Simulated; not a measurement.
NbN at a changed volume: 14N nuclear quadrupole resonance

Cell: a COD entry, relaxed with PBE at fixed cell and then changed (volume scaled by 1.04, ions relaxed).

```xyz
4
Lattice="3.0060 0.0000 0.0000 -1.5030 2.6033 0.0000 0.0000 0.0000 5.6109" Properties=species:S:1:pos:R:3 pbc="T T T"
Nb    0.0000    1.7355    1.4027
Nb    1.5030    0.8678    4.2082
N     0.0000    0.0000    0.0000
N     0.0000    0.0000    2.8054
```

Atoms are numbered from 1 in the order listed; like atoms form one site, named after its first atom.

Method: Kohn–Sham DFT, PBE, plane waves and PAW, scalar-relativistic, collinear spin, 420 eV cutoff, Γ-centred 18×18×9 k-points, Fermi–Dirac smearing 0.05 eV. Start moments as typed (μB): 2 on each Nb, none on the rest.

14N: I = 1, Q = 20.44 mb (year-2017 value). Static lattice, zero field.

Task: The simulated lines lie at 0.285 MHz. What are |C_Q|, η and |V_zz| at N?

Result: For I = 1 the lines are ν± = (3/4)|C_Q|(1 ± η/3) and ν₀ = |C_Q|η/2. Here |C_Q| = 0.380 MHz, η = 0.00 and |V_zz| = 0.77 × 10²¹ V/m². The calculation gives V_zz negative; the lines don't show the sign. The site has 6 Nb at 2.23 Å.

An axis of threefold or higher order runs through N, so V_zz lies along it and η is zero.

The run finds no gap above 0.1 eV (a metal, or nearly one), so the gradients can move by 10 % or more with the k-mesh. Without spin–orbit coupling (the program notes it for Nb) the gradients can shift by some per cent, and by up to a factor of two, as the program warns. At this changed cell the PBE pressure is -7 GPa. The start moments die out, and the run ends without spin.

Cost: the run behind this (4 atoms in its input) took 19 s (wall time) on one thread of AMD EPYC 9R14 (Zen 4), with a peak memory of 0.67 GiB. Launch command: `dft run input.yaml --threads 1 --pin off --max-ram 3072MiB --backend cpu --events-out ev --progress --plain --runs-dir out`. The host was shared with other jobs. The program was a development build.
